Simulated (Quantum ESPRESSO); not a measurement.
# TiCl2 (C2/m) in Quantum ESPRESSO: further runs, part 2 of 2

Quantum ESPRESSO 7.5. The steps go on from the part before.

**4. Single point, PBE+U, collinear spin, ferromagnetic start**

pw.in

```
&CONTROL
  calculation = 'scf'
  prefix = 'pwscf'
  outdir = './tmp'
  pseudo_dir = './pseudo'
  tprnfor = .true.
  tstress = .true.
  disk_io = 'nowf'
/
&SYSTEM
  ibrav = 0
  nat = 3
  ntyp = 2
  ecutwfc = 70
  nbnd = 23
  occupations = 'smearing'
  smearing = 'gaussian'
  degauss = 0.00367493
  nspin = 2
  starting_magnetization(1) = 0.1667
  starting_magnetization(2) = 0
/
&ELECTRONS
  conv_thr = 1.2d-07
  electron_maxstep = 100
  mixing_beta = 0.7
  mixing_ndim = 20
/
ATOMIC_SPECIES
Ti    47.8670 22_Ti_12_2.0_2.8_pbe_n_v1.0.upf
Cl    35.4500 17_Cl_7_1.9_1.9_pbe_n_v1.0.upf
CELL_PARAMETERS angstrom
   3.3620560100   -2.0610072100    0.0000000000
   3.3620560100    2.0610072100    0.0000000000
  -0.0033099900    0.0000000000    4.7412040000
ATOMIC_POSITIONS crystal
Ti     0.0000000000    0.0000000000    0.0000000000
Cl     0.6879000000    0.6879000000    0.2889000000
Cl     0.3121000000    0.3121000000    0.7111000000
K_POINTS automatic
5 5 4 0 0 0
HUBBARD {ortho-atomic}
U Ti-3d 5.0
```

The run is started by

```bash
> OMP_NUM_THREADS=1 mpirun -n 2 pw.x -nk 2 -in pw.in > pw.out
```

Wall time 85 s (2 MPI ranks of Arm Neoverse V1, shared host); peak memory 0.4 GiB.

Results (log left out):

* Free energy: -2489.0872 eV
* Pressure: 3.4 GPa
* Largest force: 1.355 eV/Å
* Band gap on the k mesh: 3.41 eV, indirect (least direct gap 4.05 eV)
* Net moment: 2.00 μB per cell
* Absolute moment: 2.08 μB per cell
* Site moments: Ti +1.59; Cl -0.01 μB
* Valence electrons inside the program's atomic spheres: Ti 9.74; Cl 5.56

Forces in eV/Å, atoms in the order of the input:
```
Ti   0.000  0.000  0.000
Cl  -0.796  0.000 -1.097
Cl   0.796  0.000  1.097
```

Stress tensor (GPa, compression positive):
```
 3.20  0.00 -3.44
 0.00  0.64  0.00
-3.44  0.00  6.47
```

Levels at points of the mesh, in eV from the valence-band top:
Spin up:
| k point | band 10 | band 11 | band 12 | band 13 | band 14 | band 15 | band 16 | band 17 | band 18 | band 19 |
| --- | --- | --- | --- | --- | --- | --- | --- | --- | --- | --- |
| (0.00, 0.00, 0.00) | -1.74 | -1.21 | -1.18 | -1.02 | -0.64 | 3.41 | 4.58 | 4.68 | 5.15 | 5.51 |
| (0.00, 0.00, -0.50) | -2.30 | -2.29 | -2.04 | -1.28 | -1.06 | 4.12 | 5.08 | 5.20 | 5.90 | 6.73 |
Spin down:
| k point | band 8 | band 9 | band 10 | band 11 | band 12 | band 13 | band 14 | band 15 | band 16 | band 17 |
| --- | --- | --- | --- | --- | --- | --- | --- | --- | --- | --- |
| (0.00, 0.00, 0.00) | -2.88 | -2.60 | -1.73 | -1.18 | -0.65 | 4.05 | 5.34 | 5.47 | 5.92 | 5.94 |
| (0.00, 0.00, -0.50) | -2.58 | -2.29 | -2.29 | -2.04 | -1.96 | 4.98 | 5.65 | 5.93 | 6.00 | 6.12 |

Eigenvalues of the final occupation matrices:
| site | spin | trace | eigenvalues |
| --- | --- | --- | --- |
| Ti 1 3d | 1 | 2.23 | 0.03 0.09 0.13 0.99 0.99 |
| Ti 1 3d | 2 | 0.25 | 0.01 0.02 0.03 0.07 0.11 |

Caveat: an odd mesh through Γ misses points on the zone boundary, where band edges often lie; forces of over 1 eV/Å show positions far from the minimum, so gaps and moduli don't describe the material at rest.

**5. Single point, revPBE+U, collinear spin, ferromagnetic start**

Changes to pw.in since step 4:

```diff
@@ -15,2 +15,3 @@
   nbnd = 23
+  input_dft = 'revpbe'
   occupations = 'smearing'
```

The run is started by

```bash
> OMP_NUM_THREADS=1 mpirun -n 2 pw.x -nk 2 -in pw.in > pw.out
```

Run time: 85 s. Hardware: 2 MPI ranks of Arm Neoverse V1, shared host; peak memory 0.4 GiB.

Results (log left out):

* Free energy: -2490.2490 eV
* Pressure: 5.4 GPa
* Largest force: 1.354 eV/Å
* Band gap on the k mesh: 3.58 eV, indirect (least direct gap 4.20 eV)
* Net moment: 2.00 μB per cell
* Absolute moment: 2.09 μB per cell
* Site moments: Ti +1.60; Cl -0.02 μB
* Valence electrons inside the program's atomic spheres: Ti 9.74; Cl 5.58

Forces in eV/Å, atoms in the order of the input:
```
Ti   0.000  0.000  0.000
Cl  -0.805  0.000 -1.089
Cl   0.805  0.000  1.089
```

Stress tensor (GPa, compression positive):
```
 5.24  0.00 -3.52
 0.00  2.61  0.00
-3.52  0.00  8.38
```

Levels at points of the mesh, in eV from the valence-band top:
Spin up:
```tsv
k point	band 11	band 12	band 13	band 14	band 15	band 16	band 17	band 18
(0.00, 0.00, 0.00)	-1.24	-1.16	-1.05	-0.62	3.58	4.64	4.73	5.21
(0.00, 0.00, -0.50)	-2.26	-2.01	-1.30	-1.09	4.22	5.11	5.23	6.08
```
Spin down:
```csv
k point,band 9,band 10,band 11,band 12,band 13,band 14,band 15,band 16
"(0.00, 0.00, 0.00)",-2.58,-1.72,-1.17,-0.64,4.29,5.41,5.52,6.00
"(0.00, 0.00, -0.50)",-2.27,-2.26,-2.02,-1.93,5.11,5.76,5.99,6.09
```

Eigenvalues of the final occupation matrices:
```
   site  spin  trace               eigenvalues
Ti 1 3d     1   2.23  0.03 0.08 0.13 0.99 0.99
Ti 1 3d     2   0.24  0.01 0.02 0.03 0.07 0.11
```

Caveat: the potentials were made for another functional, which shifts forces and pressure; an odd mesh through Γ misses points on the zone boundary, where band edges often lie.

**6. Single point, RPBE+U, collinear spin, ferromagnetic start**

Changes to pw.in since step 5:

```diff
@@ -15,3 +15,3 @@
   nbnd = 23
-  input_dft = 'revpbe'
+  input_dft = 'rpbe'
   occupations = 'smearing'
```

Potentials or basis: SPMS 1.0 PBE.

The run is started by

```bash
> OMP_NUM_THREADS=1 mpirun -n 2 pw.x -nk 2 -in pw.in > pw.out
```

pw.out:

```text
This program is part of the open-source Quantum ESPRESSO suite
     for quantum simulation of materials; please cite
         "P. Giannozzi et al., J. Phys.:Condens. Matter 21 395502 (2009);
         "P. Giannozzi et al., J. Phys.:Condens. Matter 29 465901 (2017);
         "P. Giannozzi et al., J. Chem. Phys. 152 154105 (2020);
     in publications or presentations arising from this work. More details at

     IMPORTANT: XC functional enforced from input :
     Exchange-correlation= RPBE
                           (   1   4  44   4   0   0   0)
     Any further DFT definition will be discarded
     Please, verify this is what you really want

     Message from routine setup:
     using ibrav=0 with symmetry is DISCOURAGED, use correct ibrav instead

     K-points division:     npool     =       2
     Subspace diagonalization in iterative solution of the eigenvalue problem:
[... 806 lines left out ...]
          k = 0.4692 0.0000 0.0003 (  4379 PWs)   bands (ev):
[... 37 lines left out ...]
   -49.2258 -25.6983 -25.3492 -25.1016  -8.5077  -8.2582   1.7132   1.8930
     2.3833   2.9545   4.2472   4.4198  11.1751  11.4724  11.6902  12.0609
    12.5105  13.1982  13.5603  15.5132  15.6623  16.6442  17.1124

     the Fermi energy is     7.5346 ev

!    total energy              =    -183.06255303 Ry
     estimated scf accuracy    <       0.00000003 Ry
     smearing contrib. (-TS)   =      -0.00000000 Ry
     internal energy E=F+TS    =    -183.06255303 Ry

     The total energy is F=E-TS. E is the sum of the following terms:
     one-electron contribution =     -67.22033029 Ry
     hartree contribution      =      42.38317088 Ry
     xc contribution           =     -35.22155792 Ry
     ewald contribution        =    -123.08644402 Ry
     Hubbard energy            =       0.08260832 Ry

     total magnetization       =     2.00 Bohr mag/cell
     absolute magnetization    =     2.09 Bohr mag/cell

     convergence has been achieved in  19 iterations

     Forces acting on atoms (cartesian axes, Ry/au):

     atom    1 type  1   force =     0.00000000    0.00000000    0.00000000
     atom    2 type  2   force =    -0.03151757    0.00000000   -0.04238310
     atom    3 type  2   force =     0.03151757    0.00000000    0.04238310

     Total force =     0.074695     Total SCF correction =     0.000106

     Computing stress (Cartesian axis) and pressure

          total   stress  (Ry/bohr**3)                   (kbar)     P=       60.46
   0.00039909  -0.00000000  -0.00024078           58.71       -0.00      -35.42
   0.00000000   0.00022029   0.00000000            0.00       32.41        0.00
  -0.00024078   0.00000000   0.00061358          -35.42        0.00       90.26

=------------------------------------------------------------------------------=
   JOB DONE.
=------------------------------------------------------------------------------=
```

Run time: 90 s. Hardware: 2 MPI ranks of Arm Neoverse V1, shared host; peak memory 0.4 GiB.

What came out:

- Free energy: -2490.6929 eV
- Pressure: 6.0 GPa
- Largest force: 1.358 eV/Å
- Band gap on the k mesh: 3.63 eV, indirect (least direct gap 4.25 eV)
- Net moment: 2.00 μB per cell
- Absolute moment: 2.09 μB per cell
- Site moments: Ti +1.60; Cl -0.02 μB
- Valence electrons inside the program's atomic spheres: Ti 9.74; Cl 5.59

Forces in eV/Å, atoms in the order of the input:
```
Ti   0.000  0.000  0.000
Cl  -0.810  0.000 -1.090
Cl   0.810  0.000  1.090
```

Eigenvalues of the final occupation matrices:
| site | spin | trace | eigenvalues |
| --- | --- | --- | --- |
| Ti 1 3d | 1 | 2.23 | 0.03 0.08 0.13 0.99 0.99 |
| Ti 1 3d | 2 | 0.24 | 0.01 0.02 0.03 0.07 0.11 |

Caveat: the potentials were made for another functional, which shifts forces and pressure; an odd mesh through Γ misses points on the zone boundary, where band edges often lie. The state reached can hang on the start; a lower one may exist.

**7. Single point, PW91+U, collinear spin, ferromagnetic start**

Changes to pw.in since step 6:

```diff
@@ -15,3 +15,3 @@
   nbnd = 23
-  input_dft = 'rpbe'
+  input_dft = 'XC-000I-000I-109L-134L-000I-000I'
   occupations = 'smearing'
```

The run is started by

```bash
> OMP_NUM_THREADS=1 mpirun -n 2 pw.x -nk 2 -in pw.in > pw.out
```

It took 86 s on 2 MPI ranks of Arm Neoverse V1, shared host; peak memory 0.4 GiB.

Results (log left out):

- Free energy: -2491.4779 eV
- Pressure: 3.3 GPa
- Largest force: 1.350 eV/Å
- Band gap on the k mesh: 3.41 eV, indirect (least direct gap 4.04 eV)
- Net moment: 2.00 μB per cell
- Absolute moment: 2.08 μB per cell
- Site moments: Ti +1.59; Cl -0.01 μB
- Valence electrons inside the program's atomic spheres: Ti 9.74; Cl 5.56

Forces on the atoms (eV/Å):
```
Ti   0.000  0.000  0.000
Cl  -0.797  0.000 -1.090
Cl   0.797  0.000  1.090
```

Stress tensor (GPa, compression positive):
```
 3.06  0.00 -3.44
 0.00  0.47  0.00
-3.44  0.00  6.26
```

Levels at points of the mesh, in eV from the valence-band top:
Spin up:
| k point | band 10 | band 11 | band 12 | band 13 | band 14 | band 15 | band 16 | band 17 | band 18 | band 19 |
| --- | --- | --- | --- | --- | --- | --- | --- | --- | --- | --- |
| (0.00, 0.00, 0.00) | -1.73 | -1.23 | -1.17 | -1.04 | -0.62 | 3.41 | 4.60 | 4.70 | 5.17 | 5.51 |
| (0.00, 0.00, -0.50) | -2.28 | -2.27 | -2.02 | -1.29 | -1.08 | 4.15 | 5.10 | 5.22 | 5.90 | 6.73 |
Spin down:
```tsv
k point	band 9	band 10	band 11	band 12	band 13	band 14	band 15	band 16
(0.00, 0.00, 0.00)	-2.59	-1.71	-1.16	-0.64	4.06	5.36	5.48	5.93
(0.00, 0.00, -0.50)	-2.28	-2.27	-2.02	-1.94	5.00	5.66	5.95	6.01
```

Eigenvalues of the final occupation matrices:
| site | spin | trace | eigenvalues |
| --- | --- | --- | --- |
| Ti 1 3d | 1 | 2.23 | 0.03 0.09 0.13 0.99 0.99 |
| Ti 1 3d | 2 | 0.25 | 0.01 0.02 0.03 0.07 0.11 |

Caveat: the potentials were made for another functional, which shifts forces and pressure; an odd mesh through Γ misses points on the zone boundary, where band edges often lie.

**8. The runs side by side**

| level | form of the LDA correlation | gap on the mesh (eV) | pressure (GPa) | moment (μB) | largest force (eV/Å) |
| --- | --- | --- | --- | --- | --- |
| LDA+U | PZ81 | 2.86 | -2.1 | 2.00 | 1.38 |
| PBEsol+U | - | 3.13 | 0.4 | 2.00 | 1.35 |
| PBE+U | - | 3.41 | 3.4 | 2.00 | 1.36 |
| revPBE+U | - | 3.58 | 5.4 | 2.00 | 1.35 |
| RPBE+U | - | 3.63 | 6.0 | 2.00 | 1.36 |
| PW91+U | - | 3.41 | 3.3 | 2.00 | 1.35 |

Alike in all rows: task single point; potentials or basis SPMS 1.0 PBE; spin collinear, ferromagnetic start; Ti d U = 5 eV; cell as given; k mesh 5 × 5 × 4; cutoff (eV) 952; smearing gaussian 0.05 eV.

On the cell as given the gap runs from 2.86 eV (LDA+U) to 3.63 eV (RPBE+U). The pressure there spans -2.1 GPa (LDA+U) to 6.0 GPa (RPBE+U); a positive pressure means that this level wants a larger cell, a negative one a smaller.

Caveats: an odd mesh through Γ misses points on the zone boundary, where band edges often lie; the potentials were made for another functional, which shifts forces and pressure (some runs); forces of over 1 eV/Å show positions far from the minimum, so gaps and moduli don't describe the material at rest (some runs).

Total energies depend on the potentials used, so only differences within one code and one set of settings carry meaning.
